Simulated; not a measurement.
# Slab bands of 3 layers of Cu on Au(111)

Wanted: the bands of 3 layers of Cu on Au(111), and its levels against the vacuum.

Main program and level: unnamed code; plane-wave DFT, PBE, built-in PAW, in the first sound run; inputs show where later runs differ.

### Step 1. The starting structure

The cell holds 11 atoms: 8 Au and 3 Cu. Cell: a = 2.885 Å, b = 2.885 Å, c = 41.556 Å, α = 90.0°, β = 90.0°, γ = 60.0°. Vacuum lies along c.

### Step 2. Relaxing the slab

The structure is relaxed first, because levels and dipoles at a surface follow the positions of the outer atoms.

The input, input.yaml:

```yaml
crystal:
  lattice:
    - [2.8849956672, 0.0, 0.0]
    - [1.4424978336, 2.4984795376, 0.0]
    - [0.0, 0.0, 41.5558909829]
  atoms:
    - { symbol: Au, position: [0.6666666667, 0.6666666667, 0.216575792] }
    - { symbol: Au, position: [0.0, 0.0, 0.2732606336] }
    - { symbol: Au, position: [0.3333333333, 0.3333333333, 0.3299454752] }
    - { symbol: Au, position: [0.6666666667, 0.6666666667, 0.3866303168] }
    - { symbol: Au, position: [0.0, 0.0, 0.4433151584] }
    - { symbol: Au, position: [0.3333333333, 0.3333333333, 0.5] }
    - { symbol: Au, position: [0.6666666667, 0.6666666667, 0.5566848416] }
    - { symbol: Au, position: [0.0, 0.0, 0.6133696832] }
    - { symbol: Cu, position: [0.3333333333, 0.3333333333, 0.6700545248] }
    - { symbol: Cu, position: [0.6666666667, 0.6666666667, 0.7267393664] }
    - { symbol: Cu, position: [0.0, 0.0, 0.783424208] }
kpoints:
  mp_grid: { grid: [18, 18, 1] }
hamiltonian:
  xc: pbe
scf:
  occupations: { method: fermi_dirac, width: 0.1 }
  convergence: { dr2_threshold: 1.0e-08 }
efield:
  axis: 3
  dipole_correction: true
  ramp_position: 0.97
  ramp_width: 0.06
relax:
  f_tol: 0.01
  max_steps: 60
  constraints: [{ sites: [2, 3, 4, 5] }]
output:
  write_potential: true
  write_density: true
  volumetric_format: npy
```

Command:

```sh
$ dft run input.yaml --threads 4 --pin off --max-ram 12288MiB --backend cpu --events-out ev --progress --plain --runs-dir out
```

Numbers of over 12 decimals in the logs are rounded to 6 here.

The program printed:

```text
Engine: dft, aarch64-unknown-linux-gnu
Pseudopotentials: kind: paw
Pseudopotential: Au, paw, valence charge 19, recommended cutoff 420 eV (normal), Au.paw
Pseudopotential: Cu, paw, valence charge 19, recommended cutoff 420 eV (normal), Cu.paw
Functional definition: PBE
  parameter kappa = 0.804
  parameter beta = 0.066725
  exchange = pbe_x(kappa = kappa, mu = beta*pi^2/3)
  correlation = pbe_c(beta = beta)
Crystal: 11 atoms, lattice volume = 299.539 Å³
Basis set: ecut = 420 eV, 5851 PW (Γ), exchange–correlation on 40×40×576 points (8 copies of the dense FFT grid, shifted against one another)
Bands: 126, of which v1, the nominal top of the filled ones, is band 105 counted from 1 (104 counted from 0)
Symmetry: 6 space group operations
Space group: P3m1 (ITA 156), of the structure as read, at distance tolerance 6.7e-5 Å
k-points: 37 of 324 (time reversal used)
Non-local potential: Au, projectors of the file, l = 0: 3, l = 1: 2, l = 2: 2, l = 3: 1
Non-local potential: Cu, projectors of the file, l = 0: 3, l = 1: 2, l = 2: 3, l = 3: 1
PAW form: soft (Blöchl's): semilocal exchange-correlation on the pseudo side does not see the compensation charge
PAW one-centre angular grid: Au, 590 points (default); XC on 64 Gauss nodes
PAW one-centre angular grid: Cu, 590 points (default); XC on 64 Gauss nodes
Initial density: superposition of atomic densities (neutral atoms: chi_scale 0, normalization atom), corrected by the library's trained network
Initial wavefunctions: pseudopotential atomic-orbital guess
Functional: x = pbe(κ = 0.804, μ = 0.219515), c = pbe(β = 0.066725)
SCF iter   1: F=—  HF=-125068.078197 eV  |F-HF|=—  |Δ(HF+E_count)|=         —  Δρ=5.52e-3  dr2=7.83e0  ethr=1.77e-3  p=0.008 e·Å  D=4.71e-3 V/Å  ΔV_dip=-0.20 eV  dr2_dipole=2.84e0  V_vac-E_F(+/−)=4.46/4.65 eV  ⟨swp⟩=6.0  Hψ=17570  notcnv=0  defer=233
efield: sawtooth ramp at fractional position 0.9700 (set: `efield.ramp_position`, or a place that a band, a saddle search or an elastic batch's reference lends), width 0.0600; the density the first Hamiltonian is built on has a dipole p = 0.008 e·Å; the dipole correction subtracts the counter field D = 4.71e-3 V/Å, which shifts the + side's vacuum level by -0.20 eV against the − side's; the planar-averaged density in the ramp window peaks in size at 2.7e-5 e/Å³
preconditioner: auto → LDOS  [metal: Δε(μ)=0.028 eV  Ē_g=9.195 eV  σ=0.100 eV  W_gap=0.07  n_scr=74 (ndim 8)  ℏωp=23.6 eV  f_vac=0.363  D(μ)=3.77/eV (n_scr^D=18)  β→1.0]
SCF iter   2: F=—  HF=-125067.988739 eV  |F-HF|=—  |Δ(HF+E_count)|=   8.95e-2  Δρ=2.25e-3  dr2=2.14e-2  ethr=1.77e-3  p=0.025 e·Å  D=1.51e-2 V/Å  ΔV_dip=-0.63 eV  dr2_dipole=4.29e-4  V_vac-E_F(+/−)=4.57/5.19 eV  ⟨swp⟩=1.5  Hψ=5465  notcnv=0  defer=270
SCF iter   3: F=—  HF=-125067.991664 eV  |F-HF|=—  |Δ(HF+E_count)|=   2.93e-3  Δρ=3.11e-3  dr2=2.11e-2  ethr=1.03e-5  p=0.021 e·Å  D=1.25e-2 V/Å  ΔV_dip=-0.52 eV  dr2_dipole=3.97e-4  V_vac-E_F(+/−)=4.59/5.11 eV  ⟨swp⟩=2.5  Hψ=8379  notcnv=0  defer=289
SCF iter   4: F=—  HF=-125067.990472 eV  |F-HF|=—  |Δ(HF+E_count)|=   1.19e-3  Δρ=2.69e-3  dr2=1.34e-2  ethr=1.01e-5  p=0.023 e·Å  D=1.38e-2 V/Å  ΔV_dip=-0.58 eV  dr2_dipole=1.80e-4  V_vac-E_F(+/−)=4.57/5.15 eV  ⟨swp⟩=2.0  Hψ=8376  notcnv=0  defer=289
SCF iter   5: F=—  HF=-125067.988185 eV  |F-HF|=—  |Δ(HF+E_count)|=   2.29e-3  Δρ=7.60e-4  dr2=1.17e-3  ethr=6.41e-6  p=0.023 e·Å  D=1.41e-2 V/Å  ΔV_dip=-0.58 eV  dr2_dipole=2.03e-5  V_vac-E_F(+/−)=4.58/5.16 eV  ⟨swp⟩=2.0  Hψ=7476  notcnv=0  defer=281
SCF iter   6: F=—  HF=-125067.987963 eV  |F-HF|=—  |Δ(HF+E_count)|=   2.22e-4  Δρ=2.29e-4  dr2=1.05e-4  ethr=5.60e-7  p=0.023 e·Å  D=1.41e-2 V/Å  ΔV_dip=-0.59 eV  dr2_dipole=1.12e-5  V_vac-E_F(+/−)=4.57/5.16 eV  ⟨swp⟩=2.0  Hψ=7958  notcnv=0  defer=280
SCF iter   7: F=—  HF=-125067.987942 eV  |F-HF|=—  |Δ(HF+E_count)|=   2.04e-5  Δρ=5.19e-5  dr2=9.31e-6  ethr=5.01e-8  p=0.023 e·Å  D=1.40e-2 V/Å  ΔV_dip=-0.58 eV  dr2_dipole=2.10e-6  V_vac-E_F(+/−)=4.58/5.16 eV  ⟨swp⟩=2.5  Hψ=8144  notcnv=0  defer=278
SCF iter   8: F=—  HF=-125067.988358 eV  |F-HF|=—  |Δ(HF+E_count)|=   4.16e-4  Δρ=1.73e-5  dr2=1.85e-6  ethr=4.46e-9  p=0.023 e·Å  D=1.41e-2 V/Å  ΔV_dip=-0.59 eV  dr2_dipole=2.98e-7  V_vac-E_F(+/−)=4.58/5.16 eV  ⟨swp⟩=2.3  Hψ=8419  notcnv=0  defer=271
SCF iter   9: F=—  HF=-125067.988358 eV  |F-HF|=—  |Δ(HF+E_count)|=   1.64e-7  Δρ=1.32e-5  dr2=6.24e-7  ethr=8.85e-10  p=0.023 e·Å  D=1.41e-2 V/Å  ΔV_dip=-0.59 eV  dr2_dipole=1.60e-8  V_vac-E_F(+/−)=4.58/5.16 eV  ⟨swp⟩=2.0  Hψ=5452  notcnv=0  defer=270
SCF iter  10: F=—  HF=-125067.988358 eV  |F-HF|=—  |Δ(HF+E_count)|=   1.86e-8  Δρ=4.09e-6  dr2=1.03e-7  ethr=2.98e-10  p=0.023 e·Å  D=1.41e-2 V/Å  ΔV_dip=-0.59 eV  dr2_dipole=5.70e-9  V_vac-E_F(+/−)=4.58/5.16 eV  ⟨swp⟩=2.0  Hψ=5644  notcnv=0  defer=270
SCF iter  11: F=—  HF=-125067.988358 eV  |F-HF|=—  |Δ(HF+E_count)|=   3.77e-9  Δρ=1.27e-6  dr2=1.49e-8  ethr=4.95e-11  p=0.023 e·Å  D=1.41e-2 V/Å  ΔV_dip=-0.59 eV  dr2_dipole=3.27e-9  V_vac-E_F(+/−)=4.58/5.16 eV  ⟨swp⟩=2.0  Hψ=6151  notcnv=0  defer=270
SCF iter  12: F=-125067.988358 eV  HF=-125067.988358 eV  |F-HF|=2.50e-8  |Δ(HF+E_count)|=   3.29e-8  Δρ=9.62e-7  dr2=2.63e-9  ethr=4.78e-12  p=0.023 e·Å  D=1.41e-2 V/Å  ΔV_dip=-0.59 eV  dr2_dipole=6.72e-12  V_vac-E_F(+/−)=4.58/5.16 eV  ⟨swp⟩=8.7  Hψ=28273  notcnv=0
SCF 1 converged in 12 iterations: F = -125067.988358 eV  dr2 = 2.63e-9
  greatest PAW one-centre occupation: 1.000 electrons in one spin orbital (limit 2), on the Au atom at site 7 (counted from 0), in its partial waves of l = 0
relax step   1: F+E_penalty+E_count = -125067.98835797 eV  Δ(F+E_penalty+E_count) = +0.000e0 eV  max|allowed force component| = 1.098e0 eV/Å  Δτ_max = 0.0000 Å  (12 SCF iters, accepted)
Initial density: handed on by an earlier stage of this run
Initial wavefunctions: those handed on with the density
iter 1 solved again at ethr=2.72e-4 eV; its pass at ethr=3.10e-3 eV (dr2=5.69e-1 eV) is discarded
SCF iter   1: F=—  HF=-125068.428383 eV  |F-HF|=—  |Δ(HF+E_count)|=         —  Δρ=1.16e-2  dr2=5.71e-1  ethr=2.72e-4  p=0.023 e·Å  D=1.41e-2 V/Å  ΔV_dip=-0.59 eV  dr2_dipole=3.21e-1  V_vac-E_F(+/−)=4.58/5.16 eV  ⟨swp⟩=1.5  Hψ=17880  notcnv=0  defer=322
[...]
relax step   3: F+E_penalty+E_count = -125068.59466690 eV  Δ(F+E_penalty+E_count) = -2.286e-1 eV  max|allowed force component| = 5.817e-1 eV/Å  Δτ_max = 0.1950 Å  (12 SCF iters, accepted)
[...]
relax step   4: F+E_penalty+E_count = -125068.72621996 eV  Δ(F+E_penalty+E_count) = -1.316e-1 eV  max|allowed force component| = 2.094e-1 eV/Å  Δτ_max = 0.1947 Å  (12 SCF iters, accepted)
[...]
relax step   5: F+E_penalty+E_count = -125068.76924385 eV  Δ(F+E_penalty+E_count) = -4.302e-2 eV  max|allowed force component| = 5.072e-2 eV/Å  Δτ_max = 0.1944 Å  (12 SCF iters, accepted)
[...]
relax step   6: F+E_penalty+E_count = -125068.77925302 eV  Δ(F+E_penalty+E_count) = -1.001e-2 eV  max|allowed force component| = 2.358e-2 eV/Å  Δτ_max = 0.1449 Å  (13 SCF iters, accepted)
[...]
relax step   7: F+E_penalty+E_count = -125068.77950495 eV  Δ(F+E_penalty+E_count) = -2.519e-4 eV  max|allowed force component| = 1.181e-2 eV/Å  Δτ_max = 0.0244 Å  (10 SCF iters, accepted)
SCF iter   1: F=—  HF=-125068.779154 eV  |F-HF|=—  |Δ(HF+E_count)|=         —  Δρ=1.49e-4  dr2=7.39e-5  ethr=3.81e-7  p=0.034 e·Å  D=2.07e-2 V/Å  ΔV_dip=-0.86 eV  dr2_dipole=5.90e-6  V_vac-E_F(+/−)=4.41/5.27 eV  ⟨swp⟩=2.9  Hψ=8331  notcnv=0  defer=352
efield: sawtooth ramp at fractional position 0.9700 (set: `efield.ramp_position`, or a place that a band, a saddle search or an elastic batch's reference lends), width 0.0600; the density the first Hamiltonian is built on has a dipole p = 0.034 e·Å; the dipole correction subtracts the counter field D = 2.07e-2 V/Å, which shifts the + side's vacuum level by -0.86 eV against the − side's; the planar-averaged density in the ramp window peaks in size at 1.1e-5 e/Å³
preconditioner: auto → LDOS  [metal: Δε(μ)=0.010 eV  Ē_g=9.399 eV  σ=0.100 eV  W_gap=0.02  n_scr=74 (ndim 8)  ℏωp=23.6 eV  f_vac=0.380  D(μ)=3.88/eV (n_scr^D=20)  β→1.0]
SCF iter   2: F=—  HF=-125068.779149 eV  |F-HF|=—  |Δ(HF+E_count)|=   5.77e-6  Δρ=1.06e-4  dr2=5.53e-5  ethr=3.54e-8  p=0.034 e·Å  D=2.06e-2 V/Å  ΔV_dip=-0.86 eV  dr2_dipole=2.09e-6  V_vac-E_F(+/−)=4.41/5.27 eV  ⟨swp⟩=2.6  Hψ=8832  notcnv=0  defer=352
SCF iter   3: F=—  HF=-125068.779138 eV  |F-HF|=—  |Δ(HF+E_count)|=   1.05e-5  Δρ=8.78e-5  dr2=1.88e-5  ethr=2.65e-8  p=0.034 e·Å  D=2.07e-2 V/Å  ΔV_dip=-0.86 eV  dr2_dipole=3.61e-6  V_vac-E_F(+/−)=4.41/5.27 eV  ⟨swp⟩=2.0  Hψ=8151  notcnv=0  defer=352
SCF iter   4: F=—  HF=-125068.779118 eV  |F-HF|=—  |Δ(HF+E_count)|=   2.05e-5  Δρ=9.14e-6  dr2=8.02e-7  ethr=8.99e-9  p=0.034 e·Å  D=2.07e-2 V/Å  ΔV_dip=-0.86 eV  dr2_dipole=2.63e-7  V_vac-E_F(+/−)=4.41/5.27 eV  ⟨swp⟩=2.1  Hψ=7585  notcnv=0  defer=352
SCF iter   5: F=—  HF=-125068.779539 eV  |F-HF|=—  |Δ(HF+E_count)|=   4.22e-4  Δρ=7.88e-6  dr2=2.53e-7  ethr=3.84e-10  p=0.034 e·Å  D=2.07e-2 V/Å  ΔV_dip=-0.86 eV  dr2_dipole=1.32e-7  V_vac-E_F(+/−)=4.41/5.27 eV  ⟨swp⟩=2.6  Hψ=6547  notcnv=0  defer=352
SCF iter   6: F=—  HF=-125068.779539 eV  |F-HF|=—  |Δ(HF+E_count)|=   1.38e-8  Δρ=2.45e-6  dr2=2.53e-8  ethr=1.21e-10  p=0.034 e·Å  D=2.07e-2 V/Å  ΔV_dip=-0.86 eV  dr2_dipole=1.30e-8  V_vac-E_F(+/−)=4.41/5.27 eV  ⟨swp⟩=2.0  Hψ=5550  notcnv=0  defer=352
SCF iter   7: F=-125068.779539 eV  HF=-125068.779539 eV  |F-HF|=2.18e-9  |Δ(HF+E_count)|=   9.01e-9  Δρ=1.01e-6  dr2=2.34e-9  ethr=4.78e-12  p=0.034 e·Å  D=2.07e-2 V/Å  ΔV_dip=-0.86 eV  dr2_dipole=3.91e-10  V_vac-E_F(+/−)=4.41/5.27 eV  ⟨swp⟩=9.8  Hψ=30654  notcnv=0
SCF 8 converged in 7 iterations: F = -125068.779539 eV  dr2 = 2.34e-9
relax step   8: F+E_penalty+E_count = -125068.77953924 eV  Δ(F+E_penalty+E_count) = -3.429e-5 eV  max|allowed force component| = 5.990e-4 eV/Å  Δτ_max = 0.0040 Å  (7 SCF iters, accepted)
NSCF: frozen V_eff on 37 k-points
the band table was solved once a step of the walk had ended and its energy, with any forces and stress, was formed, with the checks that follow a solve (23482 applications of the Hamiltonian). They found nothing against the state; the energy, forces and stress were not computed again (output.eigenvalues in the input reference)
WARN: The output density's exchange-correlation potential varies sharply where the density is thin. Do not read a vacuum level from v_tot or v_xc, or from such a field of the output density. On a cell that repeats whose density bears no net charge and no dipole along the vacuum's axis use v_es (v_loc + v_h of the components); under efield.dipole_correction with no amplitude use v_es + v_field, which holds any externa [...]
SCF converged after 7 iterations
Free energy (F): -125068.779539 eV
Harris-Foulkes:  -125068.779539 eV  (|F-HF|=2.18e-9)
Internal energy: -125068.656371 eV  (E = F + TS)
E sigma→0 (E₀):  -125068.717955 eV
Entropy (-TS):   -0.123169 eV (-11.197 meV/atom)
Fermi energy:    9.311568 eV
Dipole field:    D = 0.020708 V/Å  (p = 0.034279 e·Å, saw-weighted, corrected)
Work function:   Φ+ = 4.4096 eV   Φ− = 5.2701 eV
Levels:          The Fermi level and band energies are counted from a zero that moves with the ramp; work functions are not
--- Per-component energies (eV) ---
  E_band       = -4829.662197
  E_kinetic    = 5732.859185
  E_local      = -601569.102191  (includes V_loc(G=0)·N_el)
  E_nonlocal   = 1775.179964
  E_hartree    = 298020.202166
  E_xc         = -2087.053849
  E_vxc        = -2540.750688  (∫ρ·V_xc dr)
  E_paw        = -82653.540618  (= ΣΔE_a)
  E_vpaw       = -4268.797643  (= ΣTr[D̂ρ^β])
  E_aug_tail   = 0.012400  (compensation charges beyond the density's cutoff)
  E_efield     = 0.000355  (sawtooth field / dipole correction)
  E_vefield    = 0.525735  (∫n·V_field dr)
  E_ewald      = 255712.786218
  E_smearing   = -0.123169  (= −TS)
  E_closure    = -0.000000  (closes the sum)
  Σ components = -125068.779539   (vs F -125068.779539, Δ=0.00e0)
--- Forces (eV/Å), atoms counted from 1 ---
  atom   1  Au     0.00000000     0.00000000     0.00002020
  atom   2  Au     0.00000000     0.00000000    -0.00059901
  atom   3  Au    -0.00000000    -0.00000000    -0.39475023
  atom   4  Au     0.00000000     0.00000000    -0.00275326
  atom   5  Au    -0.00000000     0.00000000    -0.00963644
  atom   6  Au     0.00000000    -0.00000000     0.40792384
  atom   7  Au     0.00000000    -0.00000000    -0.00027454
  atom   8  Au    -0.00000000    -0.00000000    -0.00026323
  atom   9  Cu     0.00000000    -0.00000000     0.00026749
  atom  10  Cu     0.00000000    -0.00000000     0.00015198
  atom  11  Cu     0.00000000     0.00000000    -0.00008004
  max |Σ_I F_I| component: 6.75e-6 eV/Å
--- Band table (eV; the first three rows and the last of 37) ---
  k-point 0: bands = [... 101 lower, 7.3230, 7.4471, 7.4471, 7.5569, 7.5569, 7.9222, 7.9842, 7.9842, ... 17 higher]
  k-point 1: bands = [... 101 lower, 7.3451, 7.4452, 7.5107, 7.5669, 7.6855, 7.9384, 7.9868, 8.3530, ... 17 higher]
  k-point 2: bands = [... 101 lower, 7.4451, 7.4742, 7.5913, 7.6002, 7.8233, 7.9940, 8.2553, 8.9979, ... 17 higher]
  k-point 36: bands = [... 101 lower, 11.5398, 11.9691, 11.9812, 11.9932, 12.3044, 12.3367, 12.3888, 12.5555, ... 17 higher]
--- Relaxed structure (8 steps of the walk, 8 accepted, 0 SCFs on fresh bases) ---
  F+E_penalty+E_count = -125068.77953924 eV   max|allowed force component| = 5.990e-4 eV/Å
  atoms:
    - { symbol: Au, position: [0.666667, 0.666667, 0.210483] }
    - { symbol: Au, position: [-5.162404035662374e-18, 0, 0.270840] }
    - { symbol: Au, position: [0.333333, 0.333333, 0.329945] }
    - { symbol: Au, position: [0.666667, 0.666667, 0.386630] }
    - { symbol: Au, position: [0.0, 0.0, 0.443315] }
    - { symbol: Au, position: [0.333333, 0.333333, 0.5] }
    - { symbol: Au, position: [0.666667, 0.666667, 0.559441] }
    - { symbol: Au, position: [1.274901922774599e-17, 0, 0.619349] }
    - { symbol: Cu, position: [0.333333, 0.333333, 0.670703] }
    - { symbol: Cu, position: [0.666667, 0.666667, 0.716291] }
    - { symbol: Cu, position: [-4.8047338914579716e-17, 0, 0.760890] }
```

Wall time 7.6 min (4 threads of Arm Neoverse V1, shared host); peak memory 1.6 GiB.

The steps of the relaxation:

```tsv
step	energy less that of the first step (eV)	largest force component (eV/Å)
1	0.0000	1.0980
2	-0.3777	0.8406
3	-0.6063	0.5817
4	-0.7379	0.2094
5	-0.7809	0.0507
6	-0.7909	0.0236
7	-0.7911	0.0118
8	-0.7912	0.0006
```

Forces are held to the 6 operations that the run works with; a distortion that breaks them can't arise in this run.

The atoms that moved most (Å):

```tsv
atom	dx	dy	dz	length
Cu11	0.000	0.000	-0.936	0.936
Cu10	0.000	0.000	-0.434	0.434
Au1	0.000	0.000	-0.253	0.253
Au8	0.000	0.000	0.248	0.248
Au7	0.000	0.000	0.115	0.115
Au2	0.000	0.000	-0.101	0.101
Cu9	0.000	0.000	0.027	0.027
```

The relaxed structure:

```cif
data_structure
_symmetry_space_group_name_H-M 'P 1'
_symmetry_Int_Tables_number 1
_cell_length_a 2.8850
_cell_length_b 2.8850
_cell_length_c 41.5559
_cell_angle_alpha 90.000
_cell_angle_beta 90.000
_cell_angle_gamma 60.000
_cell_volume 299.54
loop_
_atom_site_label
_atom_site_type_symbol
_atom_site_fract_x
_atom_site_fract_y
_atom_site_fract_z
_atom_site_occupancy
Au1 Au 0.66667 0.66667 0.21048 1
Au2 Au 0.00000 0.00000 0.27084 1
Au3 Au 0.33333 0.33333 0.32995 1
Au4 Au 0.66667 0.66667 0.38663 1
Au5 Au 0.00000 0.00000 0.44332 1
Au6 Au 0.33333 0.33333 0.50000 1
Au7 Au 0.66667 0.66667 0.55944 1
Au8 Au 0.00000 0.00000 0.61935 1
Cu9 Cu 0.33333 0.33333 0.67070 1
Cu10 Cu 0.66667 0.66667 0.71629 1
Cu11 Cu 0.00000 0.00000 0.76089 1
```

This step gave:

| Item | Value |
| --- | --- |
| energy at zero smearing | -125068.7180 eV |
| work function, upper face | 4.410 eV |
| work function, lower face | 5.270 eV |
| dipole along the normal | 0.03428 e·Å |
| step between the vacuum levels | -0.8605 eV |

The relaxation took 8 steps and lowered the energy by 0.79 eV; the largest force on the free atoms ends at 6.0e-4 eV/Å.

The work function of the upper face is 4.41 eV.

(Part 1 of 3 ends here.)

[Logs are printed without paths, hosts, clocks, repeated set-up lines and the standing remarks that a program may print on its own settings, such as how far it seeks lower states.]

[Hosts, paths, dates, database ids (printed as entryN), source tags and the programs' standing remarks are cut or masked in the printed files.]

[Maps of the electrostatic potential energy from the program leave out the sawtooth potential of an applied field or a dipole correction, so their vacuum need not be flat; planar profiles and work functions include it.]
